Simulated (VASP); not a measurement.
# BAs in VASP: a series of runs

Runs on BAs. Level: PBE. Tasks: single point.

All numbers are computed with VASP 6.6.1; they aren't measurements. Logs are shortened: lines on timing, memory, paths and dates and some standing lists are left out, and cuts for length are marked.

## 1. The structure

The cell holds a slab with vacuum, 2 atoms: a = 3.384 Å, b = 3.384 Å, c = 23.800 Å, α = 90.00°, β = 90.00°, γ = 120.00°.

The cell was built by a generator and needn't be a form met in nature.

## 2. Single point, PBE

File INCAR:

```
SYSTEM = BAs
PREC     = Accurate       ! precision mode
ENCUT    = 520            ! plane-wave cutoff, eV
EDIFF    = 1E-6           ! SCF threshold, eV
ISMEAR   = 0              ! smearing method
SIGMA    = 0.02           ! smearing width, eV
LREAL    = .FALSE.        ! projectors in reciprocal space
LASPH    = .TRUE.         ! aspherical terms in the spheres
NELM     = 100            ! most SCF steps
ALGO     = Normal         ! electronic algorithm
ISIF     = 2              ! what is computed and relaxed
LWAVE    = .FALSE.        ! write WAVECAR
LCHARG   = .FALSE.        ! write CHGCAR
LDIPOL   = .TRUE.       
IDIPOL   = 3            
DIPOL    = 0.5 0.5 0.378
GGA      = PE             ! functional
NBANDS   = 11             ! bands
```

File KPOINTS:

```
regular mesh
0
G
  9 9 1
  0 0 0
```

File POSCAR:

```
BAs
1.0
    3.3843615568      0.0000002956      0.0000000000
   -1.6921810344      2.9309429359      0.0000000000
    0.0000000000      0.0000000000     23.8000000000
B As
1 1
Direct
    0.3333333333      0.6666666667      0.3781512605
    0.6666666667      0.3333333333      0.3781512605
```

Potentials or basis: VASP PAW PBE potentials, release 64 (B, As).

Command:

```console
cat potpaw_PBE.64/B/POTCAR potpaw_PBE.64/As/POTCAR > POTCAR
mpirun -np 1 vasp_std > vasp.out
```

OUTCAR:

```text
SYSTEM = BAs
   PREC = Accurate
   ENCUT = 520
   EDIFF = 1E-6
   ISMEAR = 0
   LREAL = .FALSE.
   LASPH = .TRUE.
   NELM = 100
   ISIF = 2
   GGA = PE

 ion  position               nearest neighbor table
   1  0.333  0.667  0.378-   2 1.95   2 1.95   2 1.95
   2  0.667  0.333  0.378-   1 1.95   1 1.95   1 1.95

  LATTYP: Found a hexagonal cell.
 ALAT       =     3.3843615568
 C/A-ratio  =     7.0323455696

  Lattice vectors:

 A1 = (   3.3843615568,   0.0000002956,   0.0000000000)
 A2 = (  -1.6921810344,   2.9309429359,   0.0000000000)
 A3 = (   0.0000000000,   0.0000000000,  23.8000000000)

Analysis of symmetry for initial positions (statically):
=====================================================================
 Subroutine PRICEL returns:
 Original cell was already a primitive cell.

 Routine SETGRP: Setting up the symmetry group for a
 hexagonal supercell.

 Subroutine GETGRP returns: Found 12 space group operations
 (whereof  6 operations were pure point group operations)
 out of a pool of 24 trial point group operations.

The static configuration has the point symmetry C_3v.
 The point group associated with its full space group is D_3h.

Analysis of symmetry for dynamics (positions and initial velocities):
=====================================================================
 Subroutine PRICEL returns:
 Original cell was already a primitive cell.

 Routine SETGRP: Setting up the symmetry group for a
 hexagonal supercell.

 Subroutine GETGRP returns: Found 12 space group operations
 (whereof  6 operations were pure point group operations)
 out of a pool of 24 trial point group operations.

The dynamic configuration has the point symmetry C_3v.
 The point group associated with its full space group is D_3h.

 Subroutine INISYM returns: Found 12 space group operations
 (whereof  6 operations are pure point group operations),
 and found     1 'primitive' translations

----------------------------------------------------------------------------------------

                                     Primitive cell

  volume of cell :     236.0810

  direct lattice vectors                    reciprocal lattice vectors
     3.384361557  0.000000296  0.000000000     0.295476690  0.170593581  0.000000000
    -1.692181034  2.930942936  0.000000000    -0.000000030  0.341187110  0.000000000
     0.000000000  0.000000000 23.800000000     0.000000000  0.000000000  0.042016807

  length of vectors
     3.384361557  3.384361557 23.800000000     0.341187110  0.341187110  0.042016807

  position of ions in fractional coordinates (direct lattice)
     0.333333333  0.666666667  0.378151260
     0.666666667  0.333333333  0.378151260

  ion indices of the primitive-cell ions
   primitive index   ion index
                 1           1
                 2           2

----------------------------------------------------------------------------------------

 KPOINTS: regular mesh

Automatic generation of k-mesh.
 Grid dimensions read from file:
 generate k-points for:    9    9    1

 Generating k-lattice:

  Cartesian coordinates                     Fractional coordinates (reciprocal lattice)
     0.032830743  0.018954842  0.000000000     0.111111111  0.000000000  0.000000000
    -0.000000003  0.037909679  0.000000000     0.000000000  0.111111111  0.000000000
     0.000000000  0.000000000  0.042016807     0.000000000  0.000000000  1.000000000

  Length of vectors
     0.037909679  0.037909679  0.042016807

  Shift w.r.t. Gamma in fractional coordinates (k-lattice)
     0.000000000  0.000000000  0.000000000

 Subroutine IBZKPT returns following result:
 ===========================================

 Found     12 irreducible k-points:

 Following reciprocal coordinates:
            Coordinates               Weight
  0.000000  0.000000  0.000000      1.000000
  0.111111 -0.000000  0.000000      6.000000
  0.222222  0.000000  0.000000      6.000000
  0.333333  0.000000  0.000000      6.000000
  0.444444  0.000000  0.000000      6.000000
  0.111111  0.111111  0.000000      6.000000
  0.222222  0.111111  0.000000     12.000000
  0.333333  0.111111  0.000000     12.000000
  0.444444  0.111111  0.000000      6.000000
  0.222222  0.222222  0.000000      6.000000
  0.333333  0.222222  0.000000     12.000000
  0.333333  0.333333  0.000000      2.000000
   k-points           NKPTS =     12   k-points in BZ     NKDIM =     12   number of bands    NBANDS=     11
   number of dos      NEDOS =    301   number of ions     NIONS =      2
   total plane-waves  NPLWV = 141120
   dimension x,y,z NGX =    28 NGY =   28 NGZ =  180
   dimension x,y,z NGXF=    56 NGYF=   56 NGZF=  360
   ions per type =               1   1
   NGX,Y,Z   is equivalent  to a cutoff of  13.75, 13.75, 12.57 a.u.
   NGXF,Y,Z  is equivalent  to a cutoff of  27.51, 27.51, 25.15 a.u.
 SYSTEM =  BAs
   PREC   = accura    normal or accurate (medium, high low for compatibility)
   ISTART =      0    job   : 0-new  1-cont  2-samecut
   ICHARG =      2    charge: 1-file 2-atom 10-const
   ISPIN  =      1    spin polarized calculation?
   LNONCOLLINEAR =      F non collinear calculations
   LSORBIT =      F    spin-orbit coupling
   LASPH  =      T    aspherical Exc in radial PAW
   ENCUT  =  520.0 eV  38.22 Ry    6.18 a.u.   6.29  6.29 44.25*2*pi/ulx,y,z
   NELM   =    100;   NELMIN=  2; NELMDL= -5     # of ELM steps
   EDIFF  = 0.1E-05   stopping-criterion for ELM
   LREAL  =      F    real-space projection
   EDIFFG = 0.1E-04   stopping-criterion for IOM
   NSW    =      0    number of steps for IOM
   IBRION =     -1    ionic relax: 0-MD 1-quasi-New 2-CG
   NFREE  =      0    steps in history (QN), initial steepest desc. (CG)
   ISIF   =      2    stress and relaxation
   ISYM   =      2    0-nonsym 1-usesym 2-fastsym
   POTIM  = 0.5000    time-step for ionic-motion
   TEBEG  =    0.0;   TEEND  =   0.0 temperature during run
   PSTRESS=    0.0 pullay stress
   NELECT =       8.0000    total number of electrons
   NUPDOWN=      -1.0000    fix difference up-down
   EMIN   =  10.00;   EMAX   =-10.00  energy-range for DOS
   EFERMI =   0.00;   METHOD = LEGACY
   ISMEAR =     0;   SIGMA  =   0.02  broadening in eV -4-tet -1-fermi 0-gaus
   EFERMI_NEDOS =   21; number of points for ismear=-14 and -15
   IALGO  =     38    algorithm
   IMIX   =      4    mixing-type and parameters
     AMIX     =   0.40;   BMIX     =  1.00
     AMIX_MAG =   1.60;   BMIX_MAG =  1.00
  volume/ion in A,a.u.               =     118.04       796.58
  Fermi-wavevector in a.u.,A,eV,Ry     =   0.529766  1.001113  3.818509  0.280653
  Thomas-Fermi vector in A             =   1.552016
   LORBIT       =      0    0 simple, 1 ext, 2 COOP (PROOUT), +10 PAW based schemes
   GGA     = PE    functional components
   LHFCALC =     F    Hartree Fock is set to
   AEXX    =    0.0000 exact exchange contribution
   IVDW    =     0    specifies the selected vdW correction
   LEPSILON=     F    determine dielectric tensor
   LRPA    =     F    only Hartree local field effects (RPA)
 non-spin polarized calculation
 Gauss-broadening in eV      SIGMA  =   0.02
  energy-cutoff  :      520.00
  volume of cell :      236.08
 maximum number of plane-waves:      6381
 NGX is ok and might be reduce to    28
   NGX = 13   NGY = 13   NGZ = 89

 dipolmoment           0.000000      0.000000     -0.000000 electrons x Angstroem

 number of electron       8.0000000 magnetization

 dipolmoment           0.000000      0.000000      0.000001 electrons x Angstroem

 Free energy of the ion-electron system (eV)
  ---------------------------------------------------
  ext. energy  EPLUGINS =         0.00000000
  ---------------------------------------------------
  free energy    TOTEN  =       -10.64208038 eV

  energy without entropy =      -10.64208038  energy(sigma->0) =      -10.64208038

 E-fermi :  -3.5328     XC(G=0):  -1.8236

 val. band max:       -3.6659021151   @ k =   0.3333   0.3333   0.0000
 cond. band min:      -2.9201915032   @ k =   0.3333   0.3333   0.0000
 fundamental gap:      0.7457106120
 Fermi energy:        -3.5328224498

 k-point     1 :       0.0000    0.0000    0.0000
  band No.  band energies     occupation
      1     -17.4821      2.00000
      2      -7.5904      2.00000
      3      -5.1982      2.00000
      4      -5.1982      2.00000
      5      -0.0666      0.00000
      6       0.1384      0.00000
      7       0.9774      0.00000
      8       1.1434      0.00000
      9       1.1434      0.00000
     10       1.2972      0.00000
     11       1.9062      0.00000

 k-point     2 :       0.1111   -0.0000    0.0000
  band No.  band energies     occupation
      1     -17.3116      2.00000
      2      -7.3974      2.00000
      3      -6.2477      2.00000
      4      -5.5520      2.00000
      5       0.1285      0.00000
      6       0.2745      0.00000
      7       1.1855      0.00000
      8       1.5090      0.00000
      9       1.7226      0.00000
     10       1.8697      0.00000
     11       2.1128      0.00000

 k-point     3 :       0.2222    0.0000    0.0000
  band No.  band energies     occupation
      1     -16.8118      2.00000
      2      -8.2419      2.00000
      3      -6.8291      2.00000
      4      -6.2567      2.00000
      5      -0.3195      0.00000
      6       0.8157      0.00000
      7       1.4432      0.00000
      8       1.8914      0.00000
      9       2.1582      0.00000
     10       2.7790      0.00000
     11       3.0329      0.00000
[... 99 lines left out ...]
 k-point    11 :       0.3333    0.2222    0.0000
  band No.  band energies     occupation
      1     -14.8902      2.00000
      2     -11.4501      2.00000
      3      -9.0308      2.00000
      4      -4.3898      2.00000
      5      -2.2277      0.00000
      6       1.8025      0.00000
      7       3.2290      0.00000
      8       3.7755      0.00000
      9       4.7704      0.00000
     10       5.2172      0.00000
     11       5.4004      0.00000

 k-point    12 :       0.3333    0.3333    0.0000
  band No.  band energies     occupation
      1     -14.5844      2.00000
      2     -11.5661      2.00000
      3      -9.6517      2.00000
      4      -3.6659      2.00000
      5      -2.9202      0.00000
      6       2.7316      0.00000
      7       2.9216      0.00000
      8       4.7827      0.00000
      9       5.4580      0.00000
     10       5.8252      0.00000
     11       6.2227      0.00000

------------------------ aborting loop because EDIFF is reached ----------------------------------------

 vacuum level on the upper side and lower side of the slab       (xc-potential included)        -0.008        -0.008

  FORCE on cell =-STRESS in cart. coord.  units (eV):
  Direction    XX          YY          ZZ          XY          YZ          ZX
  --------------------------------------------------------------------------------------
  -------------------------------------------------------------------------------------
  Total        0.1919923      0.1919923     -0.0053978     -0.0000000      0.0000000      0.0000000
  in kB        1.3029664      1.3029664     -0.0366325     -0.0000000      0.0000000      0.0000000
  external PRESSURE =       0.8564334 kB  Pullay stress =       0.0000000 kB

 VOLUME and BASIS-vectors are now :
 -----------------------------------------------------------------------------
  energy-cutoff  :      520.00
  volume of cell :      236.08
      direct lattice vectors                 reciprocal lattice vectors
     3.384361557  0.000000296  0.000000000     0.295476690  0.170593581  0.000000000
    -1.692181034  2.930942936  0.000000000    -0.000000030  0.341187110  0.000000000
     0.000000000  0.000000000 23.800000000     0.000000000  0.000000000  0.042016807

 POSITION                                       TOTAL-FORCE (eV/Angst)
 -----------------------------------------------------------------------------------
     -0.00000      1.95396      9.00000         0.000000     -0.000000     -0.000000
      1.69218      0.97698      9.00000        -0.000000      0.000000      0.000000
 -----------------------------------------------------------------------------------
    total drift:                               -0.000000      0.000000      0.000002

  FREE ENERGIE OF THE ION-ELECTRON SYSTEM (eV)
  ---------------------------------------------------
  free  energy   TOTEN  =       -10.6420803763 eV

  energy  without entropy=      -10.6420803763  energy(sigma->0) =      -10.64208038

 vacuum level on the upper side and lower side of the slab         1.226         1.226
```

Run time: 39 s. Hardware: 1 thread of Intel Xeon Platinum 8488C (Sapphire Rapids), shared host; peak memory 0.36 GiB.

What came out:

```
Free energy            : -10.6421 eV
Band gap on the k mesh : 0.75 eV, direct
```

Levels at points of the mesh, in eV from the valence-band top:
| k point | band 1 | band 2 | band 3 | band 4 | band 5 | band 6 | band 7 | band 8 | band 9 |
| --- | --- | --- | --- | --- | --- | --- | --- | --- | --- |
| (0.00, 0.00, 0.00) | -13.82 | -3.92 | -1.53 | -1.53 | 3.60 | 3.80 | 4.64 | 4.81 | 4.81 |

## 3. Single point, PBE

File INCAR:

```
  PREC = Accurate
  ENCUT = 520
  EDIFF = 1E-7
  ISMEAR = 0
  SIGMA = 0.02
  LREAL = False
  LASPH = True
  NELM = 100
  ALGO = Normal
  ISIF = 2
  LWAVE = False
  LCHARG = False
  LDIPOL = True
  IDIPOL = 3
  DIPOL = 0.5 0.5 0.378
  GGA = PE
  NBANDS = 11
```

File KPOINTS:

```
regular mesh
0
Gamma
  9 9 1
```

POSCAR is that of step 2.

Potentials or basis: VASP PAW PBE potentials, release 64 (B, As).

Command:

```console
cat potpaw_PBE.64/B/POTCAR potpaw_PBE.64/As/POTCAR > POTCAR
mpirun -np 1 vasp_std > vasp.out
```

It took 45 s on 1 thread of Intel Xeon Platinum 8488C (Sapphire Rapids), shared host; peak memory 0.36 GiB.

The run converged. Its results:

```yaml
Free_energy: -10.6421 eV
Band_gap_on_the_k_mesh: 0.75 eV, direct
```

Levels at points of the mesh, in eV from the valence-band top:
| k point | band 1 | band 2 | band 3 | band 4 | band 5 | band 6 | band 7 | band 8 |
| --- | --- | --- | --- | --- | --- | --- | --- | --- |
| (0.00, 0.00, 0.00) | -13.82 | -3.92 | -1.53 | -1.53 | 3.60 | 3.80 | 4.64 | 4.81 |

PBE gaps usually lie below the measured ones, often by a third to a half.

(Continued in part 2 of 2.)
